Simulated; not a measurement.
**Structure search for Pr2TeO2**

Theory: DFT PBE, scalar-relativistic, plane waves, PAW, and for the lanthanide a 4f-in-core norm-conserving potential. All cells share a 660 eV cutoff and Γ-centred k meshes spaced at most about 0.3 Å⁻¹ (about 0.25 or finer for metals, 2π included). No spin polarisation.

Formation energies are uncorrected and refer to the elements' standard structures at the same level (O₂ as a molecule).

These are static total energies at zero pressure. Only the structures computed here compete, so a lower one can exist. These runs have no spin–orbit coupling, which can matter for Te. Kohn–Sham gaps at this level usually fall short of measured ones. The missing spin–orbit coupling can work the other way here. The reference form of Te is held partly by dispersion forces, which this level lacks.

Invented guesses and database cells were relaxed alike, and ends that match in structure were merged. ΔE counts from the first row. Coordination counts O or Te atoms around Pr (for each partner element, those within 1.25 times its shortest distance or 1.15 times the sum of covalent radii, where it is the nearest in units of that sum or under 1.3; a plus sign parts groups by distance over the sum of covalent radii; a slash parts the counts of unlike sites). The ends were matched against large subsets of the Crystallography Open Database and the Materials Project, so a missing match doesn't prove that a structure is unreported.

```csv
#,reached from,type and space group,atoms,Å³/atom,coordination,ΔE (meV/atom),gap on mesh (eV),in databases
1,a cell as deposited in COD,I4/mmm (No. 139),5,22.1,Pr 4+4+1,0,1.66,COD
2,Dy2NiAs2 type (P6_3mc),P6_3mc (No. 186),10,21.6,Pr 6/7,320,0.57,no match
3,random cell,Cmmm (No. 65),5,26.6,Pr 6,530,0.00,no match
```

The lowest: Space group I4/mmm (No. 139), tetragonal, a = 4.105 Å, c = 13.111 Å. Pr has 4 O at 2.37 Å, 4 Te at 3.58 Å, 4 Pr at 3.75 Å, 5 Pr at 4.10–4.18 Å and 1 Te at 4.46 Å; around Te lie 8 Pr at 3.58 Å, 8 O at 3.87 Å and 4 Te at 4.10 Å; O has 4 Pr at 2.37 Å, 4 O at 2.90 Å and 4 Te at 3.87 Å. Its energy over the elements is −2.828 eV/atom. It is a structure that the Crystallography Open Database (COD) lists.

```cif
data_structure
_symmetry_space_group_name_H-M 'I4/mmm'
_symmetry_Int_Tables_number 139
_cell_length_a 4.1048
_cell_length_b 4.1048
_cell_length_c 13.1114
_cell_angle_alpha 90.000
_cell_angle_beta 90.000
_cell_angle_gamma 90.000
_cell_volume 220.92
loop_
_atom_site_label
_atom_site_type_symbol
_atom_site_symmetry_multiplicity
_atom_site_Wyckoff_symbol
_atom_site_fract_x
_atom_site_fract_y
_atom_site_fract_z
_atom_site_occupancy
Pr1 Pr 4 e 0.50000 0.50000 0.15959 1
Te1 Te 2 a 0.00000 0.00000 0.00000 1
O1 O 4 d 0.00000 0.50000 0.25000 1
```

The second: Space group P6_3mc (No. 186), hexagonal, a = 3.984 Å, c = 15.744 Å. Pr on its first site is surrounded by 4 O at 2.42–2.55 Å and 3 Te at 3.32 Å; Pr on its second site is surrounded by 3 O at 2.37 Å, 3 Te at 3.29 Å and 3 O at 3.30 Å; Te is surrounded by 1 O at 3.15 Å, 6 Pr at 3.29–3.32 Å, 3 O at 3.72 Å and 6 Te at 3.98 Å; O on its first site is surrounded by 3 Pr at 2.37 Å, 1 Pr at 2.55 Å, 3 O at 2.92 Å and 3 Te at 3.72 Å; 1 more site not described. Counting O or Te atoms around Pr, the first has Pr 4+4+1 and the second has Pr 6/7. Cells relaxed within their symmetry can be saddle points. Some candidate types were left out of the draw beforehand, so a known form may be missing.

The lanthanide is trivalent by construction, without f bands, f moments or other valences. The reference runs of the other elements, and any phases without the lanthanide, used 420 eV, which shifts energies against them by under 10 meV/atom. The lanthanide's reference is the lowest of its hcp, dhcp and fcc cells.
